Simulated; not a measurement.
# ThMg2: the cost of one run

Program: an electronic-structure code. Level of theory: DFT PBEsol, scalar-relativistic, plane waves, PAW. These are calculated values, not measurements.

### 1 The system as given

Symmetry: Fd-3m, No. 227, cubic system. The conventional cell has a = 8.711 Å, b = 8.711 Å, c = 8.711 Å, α = 90.00°, β = 90.00°, γ = 90.00°. Around Th (site symmetry -43m) lie 12 Mg at 3.61 Å and 4 Th at 3.77 Å. Mg (site symmetry -3m) is surrounded by 6 Mg at 3.08 Å.

As a file:

```
Th Mg
1.0
     0.00000    4.35526    4.35526
     4.35526    0.00000    4.35526
     4.35526    4.35526    0.00000
Th Mg
2 4
Cartesian
  6.5329 6.5329 6.5329
  4.3553 4.3553 4.3553
  1.0888 1.0888 1.0888
  1.0888 3.2664 3.2664
  3.2664 1.0888 3.2664
  3.2664 3.2664 1.0888
```

### 2 Coarse mesh, 27.54 Å³/atom

Input file input.yaml:

```yaml
crystal:
  lattice:
    - [0.0, 4.3552556373, 4.3552556373]
    - [4.3552556373, 0.0, 4.3552556373]
    - [4.3552556373, 4.3552556373, 0.0]
  atoms:
    - { symbol: Th, position: [0.75, 0.75, 0.75] }
    - { symbol: Th, position: [0.5, 0.5, 0.5] }
    - { symbol: Mg, position: [0.125, 0.125, 0.125] }
    - { symbol: Mg, position: [0.625, 0.125, 0.125] }
    - { symbol: Mg, position: [0.125, 0.625, 0.125] }
    - { symbol: Mg, position: [0.125, 0.125, 0.625] }
basis:
  ecutwfc: 420
kpoints:
  mp_grid: { grid: [4, 4, 4] }
hamiltonian:
  xc: pbesol
scf:
  occupations: { method: gaussian, width: 0.1 }
output:
  forces: true
  stress: true
  eigenvalues: true
```

Run with:

```bash
dft run input.yaml --threads 4 --pin off --max-ram 7168MiB --backend cpu --events-out ev --progress --plain --runs-dir out
```

What time and memory should one allow on 4 threads of Arm Neoverse N1, shared host?

About 2.1 s, with a peak of 0.53 GiB.
